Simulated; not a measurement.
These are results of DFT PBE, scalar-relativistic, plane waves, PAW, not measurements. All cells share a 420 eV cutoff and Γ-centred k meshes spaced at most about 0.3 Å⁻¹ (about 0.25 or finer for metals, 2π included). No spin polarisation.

All energies are static (0 K, no zero-point motion).

Problem. Order these relaxed structures of SiAs4 by energy, lowest first, with the energy over the lowest of them.
A.

```
CELL_PARAMETERS angstrom
-2.99038 2.99038 2.99038
2.99038 -2.99038 2.99038
2.99038 2.99038 -2.99038
ATOMIC_POSITIONS crystal
Si 0.00000 0.00000 0.00000
As 0.50000 0.50000 0.50000
As 0.50000 0.00000 0.00000
As 0.00000 0.00000 0.50000
As 0.00000 0.50000 0.00000
```

B.

```
CELL_PARAMETERS angstrom
4.76926 0.00000 0.00000
0.00000 4.76926 0.00000
0.00000 0.00000 4.76926
ATOMIC_POSITIONS crystal
Si 0.00000 0.00000 0.00000
As 0.28512 0.28512 0.28512
As 0.71488 0.71488 0.28512
As 0.28512 0.71488 0.71488
As 0.71488 0.28512 0.71488
```

C.

```
CELL_PARAMETERS angstrom
-1.78011 2.81071 5.14317
1.78011 -2.81071 5.14317
1.78011 2.81071 -5.14317
ATOMIC_POSITIONS crystal
Si 0.00000 0.00000 0.00000
As 0.10189 0.34516 0.75672
As 0.89811 0.65484 0.24328
As 0.41156 0.65484 0.75672
As 0.58844 0.34516 0.24328
```

D.

```
CELL_PARAMETERS angstrom
4.74479 0.00000 0.00000
0.00000 4.74479 0.00000
0.00000 0.00000 4.74479
ATOMIC_POSITIONS crystal
Si 0.50000 0.50000 0.50000
As 0.00000 0.00000 0.00000
As 0.50000 0.50000 0.00000
As 0.50000 0.00000 0.50000
As 0.00000 0.50000 0.50000
```

Solution. C (0 meV/atom), A (147 meV/atom), B (290 meV/atom), D (443 meV/atom). Forms: C Immm; A Im-3m; B P-43m; D Pm-3m. Counting As atoms around Si (those within 1.25 times the shortest such distance or 1.15 times the sum of covalent radii, 1.27 where that leaves under three; the shortest distance is added where it exceeds 1.18 times the sum of covalent radii): C has Si 8 from 2.8 Å; A has Si 8; B has Si 4; D has Si 6. All come from invented guesses. The lowest form computed isn't among them: it has space group P-3m1 (No. 164), 22.0 Å³/atom and lies 92 meV/atom below the best shown. Even the lowest of the cells shown lies +0.31 eV/atom against the elements.

Cells relaxed within their symmetry can be saddle points. Some types were kept out of the candidates beforehand, so the set may lack a known form.
